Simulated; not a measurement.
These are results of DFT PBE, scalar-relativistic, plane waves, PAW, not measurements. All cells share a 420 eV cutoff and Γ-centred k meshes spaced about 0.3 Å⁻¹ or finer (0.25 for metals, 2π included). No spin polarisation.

Temperature and zero-point effects are left out.

Two relaxed structures of MoW3:

A.

```
CELL_PARAMETERS angstrom
0.00000 3.17801 3.17801
3.17801 0.00000 3.17801
3.17801 3.17801 0.00000
ATOMIC_POSITIONS crystal
Mo 0.00000 0.00000 0.00000
W 0.75000 0.75000 0.75000
W 0.50000 0.50000 0.50000
W 0.25000 0.25000 0.25000
```

B.

```
CELL_PARAMETERS angstrom
3.18051 0.00000 0.00000
0.00000 3.18051 0.00000
0.00000 0.00000 12.69497
ATOMIC_POSITIONS crystal
Mo 0.50000 0.00000 0.06207
Mo 0.00000 0.50000 0.93793
W 0.00000 0.50000 0.68804
W 0.50000 0.00000 0.81358
W 0.00000 0.50000 0.18642
W 0.50000 0.00000 0.31196
W 0.00000 0.50000 0.43737
W 0.50000 0.00000 0.56263
```

Question: Which is lower in energy, and by how much?

Answer: A is lower, by 7 meV/atom. A has the BiF3 (D0_3) type, space group Fm-3m (No. 225), 16.0 Å³/atom and no gap on its mesh; B has Mo and W ordered on bcc sites, space group P4/nmm (No. 129), 16.1 Å³/atom and no gap. In A, Mo is surrounded by 8 W at 2.75 Å and 6 W at 3.18 Å; W on a site of symmetry -43m has 4 W at 2.75 Å, 4 Mo at 2.75 Å and 6 W at 3.18 Å; W on a site of symmetry m-3m has 8 W at 2.75 Å and 6 Mo at 3.18 Å. In B, Mo is surrounded by 4 Mo at 2.75 Å, 4 W at 2.75 Å, 2 W at 3.15–3.17 Å and 4 Mo at 3.18 Å; around W on its first site lie 8 W at 2.76 Å, 1 Mo at 3.17 Å and 5 W at 3.18 Å; around W on its second site lie 4 Mo at 2.75 Å, 4 W at 2.76 Å, 1 Mo at 3.15 Å and 5 W at 3.18–3.19 Å; 1 more site not described. Both come from trial cells of a structure search.

The k mesh leaves some 4 meV/atom of noise in the energy of each metallic cell. Spin–orbit coupling, which can matter for W, is left out. Trial moments fell under 0.15 μB along the way in Fm-3m and P4/nmm; another start might hold them. With atoms moved at random, A came back. B had no clear such test and can be a saddle point.

Wall-clock times, where recorded: PBE single point (2 runs, 4 to 8 atoms), 8.3 to 42 s each on one thread; PBE cell relaxation (2 runs, 4 to 8 atoms), 23 s to 3.2 min each on one thread; PBE phonon run, 3.3 min on 3 threads. They ran on Arm Neoverse V1. Launch command of the longest: `dft run input.yaml --threads 3 --pin off --max-ram 7680MiB --backend cpu --events-out ev --progress --plain --runs-dir out`. The times give a sense of scale, and aren't a controlled comparison. The hosts were shared with other jobs. The program was a development build.
